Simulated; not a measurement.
**Formation energy of LaN in the WC-type structure**

Level of theory: DFT, PBE, scalar-relativistic, no spin polarisation; plane waves to 420 eV with PAW datasets, Γ-centred 12×12×10 mesh, 0.05 eV Gaussian smearing; PAW files: the program's generated set soft_2.

The start was a prototype's sites filled with these elements. The Crystallography Open Database lists the compound in space group Fm-3m (rock salt), so this is a trial structure.

Symmetry: P-6m2, No. 187, hexagonal system. The conventional cell has a = 3.567 Å, b = 3.567 Å, c = 3.248 Å, α = 90.00°, β = 90.00°, γ = 120.00°. La (site symmetry -6m2) is surrounded by 6 N at 2.62 Å. N (site symmetry -6m2) is surrounded by 6 La at 2.62 Å. (Shells end 15 % past the nearest neighbour.)

The elements were computed in their standard states (gases as isolated molecules) with the same datasets, cutoff and functional. Absolute energies hang on the potentials; compare differences alone.

Energy of the relaxed cell (2 atoms, smearing extrapolated to zero): -6636.140 eV. Elements, in eV/atom: La -6250.096, N -384.013.

Task: What is the formation energy?

Result: [-6636.140 − (1 × -6250.096 + 1 × -384.013)] / 2 = -1.02 eV/atom, or -98 kJ per mole of atoms.

The value is for 0 K, without zero-point energy and without any correction for the binding of gas molecules. The functional's error in the binding of N₂ enters directly. A negative value shows stability against the elements alone, not against other compounds or structures.

Bader charges against formal ones: La +1.69 (+3), N −1.69 (−3). The cations give up 56 % of the formal charge; Bader charges stay under formal ones because the anions' density reaches into the cations' basins, the more so the higher the formal charge and the softer the anion.

Formal charges La³⁺, N³⁻ balance and leave closed shells on every ion, yet the run finds no gap: the anions' valence bands overlap the cations' empty bands by 0.3 eV on the mesh. Semilocal functionals make gaps too small, by up to about 1 eV in such compounds, so the real crystal may have a narrow gap or be a semimetal.

For elements this heavy, spin–orbit coupling would shift levels and gaps; it isn't included here.

Timing: the PBE single point behind this (2 atoms in its input) needed 13 s of wall time on 2 threads of Arm Neoverse V2, with a peak memory of 0.39 GiB. Command: `dft run input.yaml --threads 2 --pin off --max-ram 2662MiB --backend cpu --events-out ev --progress --plain --runs-dir out`. The host was shared, and the program was a development build.
